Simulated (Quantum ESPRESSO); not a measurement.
# TiS (Amm2) in Quantum ESPRESSO: notebook

Runs on TiS. Level: PBE. Tasks: relaxation of the atoms.

All numbers are computed with Quantum ESPRESSO 7.5; they aren't measurements. Logs are shortened: lines on timing, memory, paths and dates and some standing lists are left out, and cuts for length are marked.

## 1. Starting point

It takes space group Amm2 (No. 38, orthorhombic). Conventional cell: a = 3.522 Å, b = 3.464 Å, c = 6.250 Å, α = 90.00°, β = 90.00°, γ = 90.00°. Around Ti (site symmetry mm2) lie 6 S at 2.68 to 2.73 Å. S (site symmetry mm2) is surrounded by 6 Ti at 2.68 to 2.73 Å.

The cell comes from a database or a generator and needn't be the stable form of this composition.

## 2. Relaxation of the atoms, PBE, 19.06 Å³/atom

Contents of pw.in:

```
&CONTROL
  calculation = 'relax'
  prefix = 'pwscf'
  outdir = './tmp'
  pseudo_dir = './pseudo'
  tprnfor = .true.
  tstress = .true.
  disk_io = 'low'
  nstep = 40
  forc_conv_thr = 0.0004
  etot_conv_thr = 1d-05
/
&SYSTEM
  ibrav = 0
  celldm(1) = 8
  nat = 2
  ntyp = 2
  ecutwfc = 55
  ecutrho = 440
  nbnd = 15
  occupations = 'smearing'
  smearing = 'fd'
  degauss = 0.00367493
/
&ELECTRONS
  conv_thr = 4d-10
  electron_maxstep = 120
  mixing_beta = 0.5
/
&IONS
  ion_dynamics = 'bfgs'
/
ATOMIC_SPECIES
Ti    47.8670 ti_pbe_v1.4.uspp.F.UPF
S     32.0600 s_pbe_v1.4.uspp.F.UPF
CELL_PARAMETERS alat
  0.8183249835363   0.0000000000000   0.0000000000000
 -0.4091624906343   0.7382189830764   0.0000000000000
  0.0000000000000   0.0000000000000   0.8319214994137
ATOMIC_POSITIONS crystal
Ti     0.0000000000    0.0000000000    0.0000000000
S      0.6666666667    0.3333333333    0.5000000000
K_POINTS automatic
9 9 8 0 0 0
```

Potentials or basis: SSSP 1.3 efficiency PBE.

Run with:

```console
$ OMP_NUM_THREADS=1 mpirun -n 2 pw.x -nk 2 -in pw.in > pw.out
```

pw.out:

```text
This program is part of the open-source Quantum ESPRESSO suite
     for quantum simulation of materials; please cite
[... 6 lines left out ...]
     using ibrav=0 with symmetry is DISCOURAGED, use correct ibrav instead

     K-points division:     npool     =       2
     Subspace diagonalization in iterative solution of the eigenvalue problem:
     a serial algorithm will be used

     G-vector sticks info
     --------------------
     sticks:   dense  smooth     PW     G-vecs:    dense   smooth      PW
     Sum        1351     669    203                40147    14147    2423

     Using Slab Decomposition

     bravais-lattice index     =            0
     lattice parameter (alat)  =       8.0000  a.u.
     unit-cell volume          =     257.3139 (a.u.)^3
     number of atoms/cell      =            2
     number of atomic types    =            2
     number of electrons       =        18.00
     number of Kohn-Sham states=           15
     kinetic-energy cutoff     =      55.0000  Ry
     charge density cutoff     =     440.0000  Ry
     scf convergence threshold =      4.0E-10
     mixing beta               =       0.5000
     number of iterations used =            8  plain     mixing
     energy convergence thresh.=      1.0E-05
     force convergence thresh. =      4.0E-04
     Exchange-correlation=  SLA  PW   PBX  PBC
                           (   1   4   3   4   0   0   0)
     nstep                     =           40

     celldm(1)=   8.000000  celldm(2)=   0.000000  celldm(3)=   0.000000
     celldm(4)=   0.000000  celldm(5)=   0.000000  celldm(6)=   0.000000

     crystal axes: (cart. coord. in units of alat)
               a(1) = (   0.818325   0.000000   0.000000 )
               a(2) = (  -0.409162   0.738219   0.000000 )
               a(3) = (   0.000000   0.000000   0.831921 )

     reciprocal axes: (cart. coord. in units 2 pi/alat)
               b(1) = (  1.222008  0.677306 -0.000000 )
               b(2) = (  0.000000  1.354612  0.000000 )
               b(3) = (  0.000000 -0.000000  1.202036 )

     PseudoPot. # 1 for Ti read from file:
     ti_pbe_v1.4.uspp.F.UPF
     Pseudo is Ultrasoft + core correction, Zval = 12.0
     Generated by new atomic code, or converted to UPF format
     Using radial grid of  851 points,  6 beta functions with:
                l(1) =   0
                l(2) =   0
                l(3) =   1
                l(4) =   1
                l(5) =   2
                l(6) =   2
     Q(r) pseudized with  6 coefficients,  rinner =    1.000   1.000   1.000
                                                       1.000   1.000

     PseudoPot. # 2 for S  read from file:
     s_pbe_v1.4.uspp.F.UPF
     Pseudo is Ultrasoft + core correction, Zval =  6.0
     Generated by new atomic code, or converted to UPF format
     Using radial grid of  907 points,  6 beta functions with:
                l(1) =   0
                l(2) =   0
                l(3) =   1
                l(4) =   1
                l(5) =   2
                l(6) =   2
     Q(r) pseudized with  8 coefficients,  rinner =    1.300   1.300   1.300
                                                       1.300   1.300

     atomic species   valence    mass     pseudopotential
     Ti               12.00    47.86700     Ti( 1.00)
     S                 6.00    32.06000     S ( 1.00)

      4 Sym. Ops. (no inversion) found

   Cartesian axes

     site n.     atom                  positions (alat units)
         1        Ti     tau(   1) = (   0.0000000   0.0000000   0.0000000  )
         2        S      tau(   2) = (   0.4091625   0.2460730   0.4159607  )

     number of k points=   125  Fermi-Dirac smearing, width (Ry)=  0.0037

     Number of k-points >= 100: set verbosity='high' to print them.

     Dense  grid:    40147 G-vectors     FFT dimensions: (  45,  45,  45)

     Smooth grid:    14147 G-vectors     FFT dimensions: (  32,  32,  32)

     Check: negative core charge=   -0.000003

     Initial potential from superposition of free atoms

     starting charge      16.9999, renormalised to      18.0000

     negative rho (up, down):  1.136E-03 0.000E+00
     Starting wfcs are   14 randomized atomic wfcs +    1 random wfcs

     Self-consistent Calculation

     iteration #  1     ecut=    55.00 Ry     beta= 0.50
     Davidson diagonalization with overlap
     ethr =  1.00E-02,  avg # of iterations =  4.8

     negative rho (up, down):  1.218E-03 0.000E+00

     total energy              =    -143.42452561 Ry
     estimated scf accuracy    <       0.25525031 Ry

     iteration #  2     ecut=    55.00 Ry     beta= 0.50
     Davidson diagonalization with overlap
     ethr =  1.42E-03,  avg # of iterations =  2.8

     negative rho (up, down):  5.837E-04 0.000E+00

     total energy              =    -143.44850372 Ry
     estimated scf accuracy    <       0.31724202 Ry

     iteration #  3     ecut=    55.00 Ry     beta= 0.50
     Davidson diagonalization with overlap
     ethr =  1.42E-03,  avg # of iterations =  1.7

     negative rho (up, down):  5.229E-04 0.000E+00

     total energy              =    -143.51600541 Ry
     estimated scf accuracy    <       0.01346157 Ry

     iteration #  4     ecut=    55.00 Ry     beta= 0.50
     Davidson diagonalization with overlap
     ethr =  7.48E-05,  avg # of iterations =  2.2

     negative rho (up, down):  4.790E-04 0.000E+00

     total energy              =    -143.51745476 Ry
     estimated scf accuracy    <       0.00078847 Ry

     iteration #  5     ecut=    55.00 Ry     beta= 0.50
     Davidson diagonalization with overlap
     ethr =  4.38E-06,  avg # of iterations =  4.9

     negative rho (up, down):  4.757E-04 0.000E+00

     total energy              =    -143.51764892 Ry
     estimated scf accuracy    <       0.00023359 Ry
[... 40 lines left out ...]
!    total energy              =    -143.51767997 Ry
     estimated scf accuracy    <          2.6E-10 Ry
     smearing contrib. (-TS)   =      -0.00030472 Ry
     internal energy E=F+TS    =    -143.51737525 Ry

     The total energy is F=E-TS. E is the sum of the following terms:
     one-electron contribution =     -51.54292696 Ry
     hartree contribution      =      31.45170108 Ry
     xc contribution           =     -26.37818053 Ry
     ewald contribution        =     -97.04796884 Ry

     convergence has been achieved in   9 iterations

     negative rho (up, down):  4.751E-04 0.000E+00

     Forces acting on atoms (cartesian axes, Ry/au):

     atom    1 type  1   force =     0.00000000    0.00149476    0.00000000
     atom    2 type  2   force =     0.00000000   -0.00149476    0.00000000

     Total force =     0.002114     Total SCF correction =     0.000001

     Computing stress (Cartesian axis) and pressure

     negative rho (up, down):  4.751E-04 0.000E+00
          total   stress  (Ry/bohr**3)                   (kbar)     P=     -203.04
  -0.00111744   0.00000000   0.00000000         -164.38        0.00        0.00
   0.00000000  -0.00135313   0.00000000            0.00     -199.05        0.00
   0.00000000   0.00000000  -0.00167014            0.00        0.00     -245.69

     BFGS Geometry Optimization
     Energy error            =      4.5E-06 Ry
     Gradient error          =      1.5E-03 Ry/Bohr

     number of scf cycles    =   1
     number of bfgs steps    =   0

     energy             new  =    -143.5176799678 Ry

     new trust radius        =       0.0014947646 bohr
     new conv_thr            =       0.0000000004 Ry

ATOMIC_POSITIONS (crystal)
Ti               0.0001265516        0.0002531032        0.0000000000
S                0.6665401151        0.3330802301        0.5000000000

     NEW-OLD atomic charge density approx. for the potential

     Check: negative core charge=   -0.000003

     negative rho (up, down):  4.750E-04 0.000E+00

     Self-consistent Calculation

     iteration #  1     ecut=    55.00 Ry     beta= 0.50
     Davidson diagonalization with overlap
     ethr =  1.00E-06,  avg # of iterations =  2.5

     Threshold (ethr) on eigenvalues was too large:
     Diagonalizing with lowered threshold

     Davidson diagonalization with overlap
     ethr =  1.45E-09,  avg # of iterations =  4.7

     negative rho (up, down):  4.750E-04 0.000E+00

     total energy              =    -143.51768406 Ry
     estimated scf accuracy    <       0.00000030 Ry

     iteration #  2     ecut=    55.00 Ry     beta= 0.50
     Davidson diagonalization with overlap
     ethr =  1.69E-09,  avg # of iterations =  2.0

     negative rho (up, down):  4.750E-04 0.000E+00

     total energy              =    -143.51768409 Ry
     estimated scf accuracy    <       0.00000003 Ry
[... 42 lines left out ...]
     convergence has been achieved in   5 iterations

     negative rho (up, down):  4.750E-04 0.000E+00

     Forces acting on atoms (cartesian axes, Ry/au):

     atom    1 type  1   force =     0.00000000    0.00126451    0.00000000
     atom    2 type  2   force =     0.00000000   -0.00126451    0.00000000

     Total force =     0.001788     Total SCF correction =     0.000007

     Computing stress (Cartesian axis) and pressure

     negative rho (up, down):  4.750E-04 0.000E+00
          total   stress  (Ry/bohr**3)                   (kbar)     P=     -202.93
  -0.00111723   0.00000000   0.00000000         -164.35        0.00        0.00
   0.00000000  -0.00135196   0.00000000            0.00     -198.88        0.00
   0.00000000   0.00000000  -0.00166935            0.00        0.00     -245.57

     Energy error            =      4.1E-06 Ry
     Gradient error          =      1.3E-03 Ry/Bohr

     number of scf cycles    =   2
     number of bfgs steps    =   1

     energy             old  =    -143.5176799678 Ry
     energy             new  =    -143.5176840950 Ry

     CASE: energy            _new < energy            _old

     WARNING: bfgs curvature condition failed, Theta= 0.946
     new trust radius        =       0.0016442411 bohr
     new conv_thr            =            4.0E-12 Ry

ATOMIC_POSITIONS (crystal)
Ti               0.0002657583        0.0005315167        0.0000000000
S                0.6664009084        0.3328018166        0.5000000000

     NEW-OLD atomic charge density approx. for the potential

     Check: negative core charge=   -0.000003

     negative rho (up, down):  4.748E-04 0.000E+00

     Self-consistent Calculation

     iteration #  1     ecut=    55.00 Ry     beta= 0.50
     Davidson diagonalization with overlap
     ethr =  1.00E-06,  avg # of iterations =  2.9

     Threshold (ethr) on eigenvalues was too large:
     Diagonalizing with lowered threshold

     Davidson diagonalization with overlap
     ethr =  1.74E-09,  avg # of iterations =  4.6

     negative rho (up, down):  4.748E-04 0.000E+00

     total energy              =    -143.51768780 Ry
     estimated scf accuracy    <       0.00000036 Ry

     iteration #  2     ecut=    55.00 Ry     beta= 0.50
     Davidson diagonalization with overlap
     ethr =  2.02E-09,  avg # of iterations =  2.0

     negative rho (up, down):  4.748E-04 0.000E+00

     total energy              =    -143.51768784 Ry
     estimated scf accuracy    <       0.00000003 Ry

     iteration #  3     ecut=    55.00 Ry     beta= 0.50
     Davidson diagonalization with overlap
     ethr =  1.82E-10,  avg # of iterations =  2.0

     negative rho (up, down):  4.748E-04 0.000E+00

     total energy              =    -143.51768785 Ry
     estimated scf accuracy    <          6.0E-09 Ry
[... 296 lines left out ...]
!    total energy              =    -143.51769460 Ry
     estimated scf accuracy    <          8.9E-13 Ry
     smearing contrib. (-TS)   =      -0.00030234 Ry
     internal energy E=F+TS    =    -143.51739225 Ry

     The total energy is F=E-TS. E is the sum of the following terms:
     one-electron contribution =     -51.55415509 Ry
     hartree contribution      =      31.45736007 Ry
     xc contribution           =     -26.37847946 Ry
     ewald contribution        =     -97.04211777 Ry

     convergence has been achieved in   7 iterations

     negative rho (up, down):  4.728E-04 0.000E+00

     Forces acting on atoms (cartesian axes, Ry/au):

     atom    1 type  1   force =     0.00000000    0.00007842    0.00000000
     atom    2 type  2   force =     0.00000000   -0.00007842    0.00000000

     Total force =     0.000111     Total SCF correction =     0.000001

     Computing stress (Cartesian axis) and pressure

     negative rho (up, down):  4.728E-04 0.000E+00
          total   stress  (Ry/bohr**3)                   (kbar)     P=     -202.70
  -0.00111842   0.00000000   0.00000000         -164.52        0.00        0.00
   0.00000000  -0.00134811   0.00000000            0.00     -198.31        0.00
   0.00000000   0.00000000  -0.00166722            0.00        0.00     -245.26

     Energy error            =      2.7E-06 Ry
     Gradient error          =      7.8E-05 Ry/Bohr

     bfgs converged in   5 scf cycles and   4 bfgs steps
     (criteria: energy <  1.0E-05 Ry, force <  4.0E-04 Ry/Bohr)

     End of BFGS Geometry Optimization

     Final energy             =    -143.5176945978 Ry

Begin final coordinates

ATOMIC_POSITIONS (crystal)
Ti               0.0007877837        0.0015755673        0.0000000000
S                0.6658788830        0.3317577660        0.5000000000
End final coordinates

=------------------------------------------------------------------------------=
   JOB DONE.
=------------------------------------------------------------------------------=
```

It took 86 s on 2 MPI ranks of Intel Xeon Platinum 8223CL at 3.00GHz (Skylake/Cascade Lake), shared host; peak memory 0.3 GiB.

Results:

| Quantity | Value |
| --- | --- |
| Free energy | -1952.6577 eV |
| Energy gained by relaxing | 0.1 meV/atom |
| Ionic steps | 5 |
| Pressure after relaxing | -20.3 GPa |
| Band gap on the k mesh | none (metal or under the smearing width) |

## 3. Relaxation of the atoms, PBE, 19.46 Å³/atom

pw.in, as its differences from that of step 2:

```diff
@@ -14,3 +14,2 @@
   ibrav = 0
-  celldm(1) = 8
   nat = 2
@@ -35,6 +34,6 @@
 S     32.0600 s_pbe_v1.4.uspp.F.UPF
-CELL_PARAMETERS alat
-  0.8183249835363   0.0000000000000   0.0000000000000
- -0.4091624906343   0.7382189830764   0.0000000000000
-  0.0000000000000   0.0000000000000   0.8319214994137
+CELL_PARAMETERS angstrom
+   3.5364846146    0.0000000000    0.0000000000
+  -1.7682423024    3.1251893000    0.0000000000
+   0.0000000000    0.0000000000    3.5218711900
 ATOMIC_POSITIONS crystal
```

Potentials or basis: SSSP 1.3 efficiency PBE.

Run with:

```console
$ OMP_NUM_THREADS=1 mpirun -n 2 pw.x -nk 2 -in pw.in > pw.out
```

Run time: 93 s. Hardware: 2 MPI ranks of Intel Xeon Platinum 8223CL at 3.00GHz (Skylake/Cascade Lake), shared host; peak memory 0.3 GiB.

It converged, with:

- Free energy: -1952.5710 eV
- Energy gained by relaxing: 0.0 meV/atom
- Ionic steps: 5
- Pressure after relaxing: -20.9 GPa
- Band gap on the k mesh: none (metal or under the smearing width)
